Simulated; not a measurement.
**CeB2C2 with different potentials**

System: CeB₂C₂, a cell derived from the structure in space group 127 by a strain and random displacements, 10 atoms in the cell.

```yaml
crystal:
  lattice:
    - [-0.01509, 0.01729, 3.85016]
    - [5.45250, -0.02215, -0.02132]
    - [-0.02215, 5.38018, 0.02443]
  atoms:
    - { symbol: Ce, position: [0.78597, 0.75645, 0.31188] }
    - { symbol: Ce, position: [0.78535, 0.23468, 0.82578] }
    - { symbol: B, position: [0.28381, 0.87201, 0.94555] }
    - { symbol: B, position: [0.28407, 0.10637, 0.43630] }
    - { symbol: B, position: [0.29488, 0.59723, 0.67721] }
    - { symbol: B, position: [0.29322, 0.38006, 0.17997] }
    - { symbol: C, position: [0.27403, 0.91347, 0.63705] }
    - { symbol: C, position: [0.28094, 0.08669, 0.14085] }
    - { symbol: C, position: [0.29159, 0.40059, 0.45392] }
    - { symbol: C, position: [0.27230, 0.58755, 0.96761] }
```
Lattice in Å, positions in fractions of it.

All runs use PBE; k-mesh 3×2×2 Γ-centred; Fermi–Dirac smearing of 0.15 eV; no spin polarisation; no spin–orbit coupling. The program's pressures include its basis correction.

| run | pressure (GPa) | Fy on C9 (eV/Å) |
| --- | --- | --- |
| built-in PAW soft set 1, 420 eV | -2.67 | 4.159 |
| unnamed code hand-made PAW, 820 eV | -2.71 | 4.164 |
| built-in PAW hard set, 700 eV | -2.67 | 4.162 |

(1) What does the all-electron calculation give for these quantities?

Answers

(1) All-electron LAPW, inner shells by Dirac's equation: pressure -2.67 GPa, Fy on C9 4.160 eV/Å. All forces:

```tsv
atom	Fx (eV/Å)	Fy (eV/Å)	Fz (eV/Å)
Ce1	-0.711	-0.020	-0.046
Ce2	0.343	-0.760	0.038
B3	1.511	-0.723	-0.188
B4	0.440	0.375	0.115
B5	0.524	-2.004	-0.464
B6	1.006	-3.265	-0.226
C7	-1.746	1.327	0.319
C8	-1.088	-0.242	0.130
C9	1.249	4.160	-0.053
C10	-1.527	1.154	0.376
```

The k-mesh is coarse, so these values belong to this mesh and can lie far from the converged ones. The open f shell is treated without spin here, so this is a model state and not the ground state.
